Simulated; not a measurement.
**NaLaS2: a single-point run**

Aim: a sound single-point run of NaLaS2. The structure is shown as the input types it. The cell is built on a prototype (ordering on rocksalt) and needn't be the phase found in nature.

Computed with an electronic-structure code (density functional or hybrid calculation with the settings of its input, plane waves (as first typed), unless a step's input says otherwise).

4 further runs of the same task are left out: 2 for a known fault of the program, 2 that didn't finish.

### 1 Starting point

Symmetry: R-3m, No. 166, trigonal system. The conventional cell has a = 4.225 Å, b = 4.225 Å, c = 19.847 Å, α = 90.00°, β = 90.00°, γ = 120.00°. Na (site symmetry -3m) is surrounded by 6 S at 3.00 Å. La (site symmetry -3m) has 6 S at 2.90 Å as nearest neighbours. S (site symmetry 3m) has 3 La at 2.90 Å and 3 Na at 3.00 Å as nearest neighbours.

Coordinates:

```xyz
4
Lattice="2.1124 1.2196 6.6155 -2.1124 1.2196 6.6155 0.0000 -2.4391 6.6155" Properties=species:S:1:pos:R:3 pbc="T T T"
Na    2.1124    1.2196    6.6155
La    0.0000    0.0000    9.9233
S     0.0000    0.0000    4.8738
S     0.0000    0.0000   14.9727
```

### 2 The calculation

The input, input.yaml:

```yaml
crystal:
  lattice:
    - [2.1123632128, 1.2195734695, 6.6155059818]
    - [-2.1123632128, 1.2195734695, 6.6155059818]
    - [0.0, -2.4391469391, 6.6155059818]
  atoms:
    - { symbol: Na, position: [1.0, 0.0, 0.0] }
    - { symbol: La, position: [0.5, 0.5, 0.5] }
    - { symbol: S, position: [0.245573066, 0.245573066, 0.245573066] }
    - { symbol: S, position: [0.754426934, 0.754426934, 0.754426934] }
kpoints:
  mp_grid: { grid: [1, 1, 1] }
hamiltonian:
  xc: r2scan
scf:
  occupations: { method: fixed }
  n_extra_bands: 5
output:
  forces: true
  stress: true
  eigenvalues: true
```

Run with:

```sh
dft run input.yaml --threads 4 --pin off --max-ram 3686MiB --backend cpu --events-out ev --progress --plain --runs-dir out
```

**Question.** How will this run end, and is anything wrong with its input?

The run converged and reported no error. It gives a largest force of 3.8 eV/Å, which is large; a structure far from rest gives such values too, whatever the setting.

In the input, kpoints.mp_grid.grid is [1, 1, 1]. One k-point can't sample the Brillouin zone of so small a cell.

The test: set kpoints.mp_grid.grid to [6, 6, 6].

Timing: of two timed runs behind this (inputs of 4 atoms), the shorter took 2.1 s of wall time and the longer 5.2 s, on 4 threads (processor not recorded). Of these: r2SCAN single point, 5.2 s. The program was a development build.
